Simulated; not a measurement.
Computed with DFT PBE, scalar-relativistic, plane waves, PAW. All cells share a 420 eV cutoff and Γ-centred k meshes spaced at most about 0.3 Å⁻¹ (about 0.25 or finer for metals, 2π included). No spin polarisation.

Each guess is relaxed in cell and atoms at zero pressure, on a coarse mesh first where it starts far from rest and then on a converged one. The steps can't lower the symmetry of the start, but it can rise. Energies are static (0 K, no zero-point motion).

Two unrelaxed guesses for Sr4HfO:

A.

Space group P6/mmm (No. 191). a = 4.838 Å, b = 4.838 Å, c = 7.876 Å, α = 90.00°, β = 90.00°, γ = 120.00°
| atom | site | symmetry | x | y | z |
| --- | --- | --- | --- | --- | --- |
| Sr | 4h | 3m. | 0.3333 | 0.6667 | 0.2972 |
| Hf | 1b | 6/mmm | 0.0000 | 0.0000 | 0.5000 |
| O | 1a | 6/mmm | 0.0000 | 0.0000 | 0.0000 |

B.

Space group F-43m (No. 216). a = 8.443 Å, b = 8.443 Å, c = 8.443 Å, α = 90.00°, β = 90.00°, γ = 90.00°
```tsv
atom	site	symmetry	x	y	z
Sr	16e	.3m	0.1257	0.3743	0.6257
Hf	4c	-43m	0.2500	0.2500	0.2500
O	4d	-43m	0.2500	0.2500	0.7500
```

**Question.** Where do they end, and which end is lower?

**Answer.** B ends lower, by 0.61 eV/atom. A: P6/mmm at 26.6 Å³/atom → P6/mmm at 33.9 Å³/atom; B: F-43m at 25.1 Å³/atom → F-43m at 51.2 Å³/atom. Counting Hf or Sr atoms around O (for each partner element, those within 1.25 times its shortest distance or 1.15 times the sum of covalent radii, where it is the nearest in units of that sum or under 1.3; the shortest distance is added where it is long for a bond), the end of A has O 2 from 3.4 Å and the end of B has O 4. End of A. Conventional cell: a = 5.843 Å, c = 6.881 Å. Sr is surrounded by 5 Sr at 3.36–3.52 Å, 3 Hf at 3.77 Å and 3 O at 3.80 Å; around Hf lie 2 O at 3.44 Å and 12 Sr at 3.77 Å; around O lie 2 Hf at 3.44 Å and 12 Sr at 3.80 Å (long contacts). End of B. Conventional cell: a = 10.714 Å. Sr has 1 O at 2.30 Å, 6 Sr at 3.76–3.82 Å and 3 Hf at 4.44 Å; Hf is surrounded by 12 Sr at 4.44 Å; around O lie 4 Sr at 2.30 Å.

Ends held by symmetry can be saddle points. Neither end is the lowest form computed: that has space group P-6m2 (No. 187) and lies 0.52 eV/atom below the better end. Even the lowest of the cells shown lies +0.05 eV/atom against the elements. Spin–orbit coupling, which can matter for Hf, is left out. Some structure types and database cells were kept out of the candidates from the start, so a known form may be missing.
